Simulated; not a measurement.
Method: DFT PBE, scalar-relativistic, plane waves, PAW. All cells share a 420 eV cutoff and Γ-centred k meshes spaced at most about 0.3 Å⁻¹ (about 0.25 or finer for metals, 2π included). No spin polarisation.

The zero of energy is the elements' standard structures at the same level (F₂ as a molecule); no fitted shifts are applied.

All energies are static (0 K, no zero-point motion). The comparison covers the computed candidates alone. These runs have no spin–orbit coupling, which can matter for Ta. The cell is a metal run without spin; a magnetic state may lie lower.

A search for ScTa₃F gave 7 distinct relaxed structures. Coordination counts Sc or Ta atoms around F (for each partner element, those within 1.25 times its shortest distance or 1.15 times the sum of covalent radii, where it is the nearest in units of that sum or under 1.3; the shortest distance is added where it exceeds 1.18 times the sum of covalent radii). Cells relaxed within their symmetry can be saddle points.

Question: Which structure of ScTa₃F came out lowest?

Answer: The one with space group P4/mmm (No. 123), reached from: random cell. It has a = 3.346 Å, c = 7.564 Å, 16.9 Å³/atom, no gap on the mesh. Sc is surrounded by 4 F at 2.37 Å, 8 Ta at 3.30 Å, 4 Sc at 3.35 Å and 2 Ta at 3.78 Å; Ta on a site of symmetry 4mm is surrounded by 1 F at 2.30 Å, 4 Ta at 2.79 Å, 1 Ta at 2.96 Å, 4 Sc at 3.30 Å and 4 Ta at 3.35 Å; around Ta on a site of symmetry 4/mmm lie 8 Ta at 2.79 Å and 4 Ta at 3.35 Å; F is surrounded by 2 Ta at 2.30 Å and 4 Sc at 2.37 Å. Its energy over the elements is −0.60 eV/atom. A negative formation energy is needed for stability but isn't enough: competing phases decide. An observed structure of this formula, if there is one, may be missing.

```
Sc Ta F
1.0
     3.34571    0.00000    0.00000
     0.00000    3.34571    0.00000
     0.00000    0.00000    7.56377
Sc Ta F
1 3 1
Direct
  0.00000 0.00000 0.50000
  0.50000 0.50000 0.19581
  0.50000 0.50000 0.80419
  0.00000 0.00000 0.00000
  0.50000 0.50000 0.50000
```

Question: How much higher is the P4mm structure with 18.4 Å³/atom and coordination F 5 (reached from: PrBPt3 type (P4mm))?

Answer: 0.54 eV/atom. It has no gap on its mesh.

Question: How much higher is the Pm-3m structure with 22.3 Å³/atom and coordination F 12 from 3.4 Å (reached from: CsPdCl3 type (Pm-3m))?

Answer: 2.62 eV/atom. It has the antiperovskite type. It has no gap on its mesh.

Some candidate types were left out of the draw beforehand, so a known form may be missing.
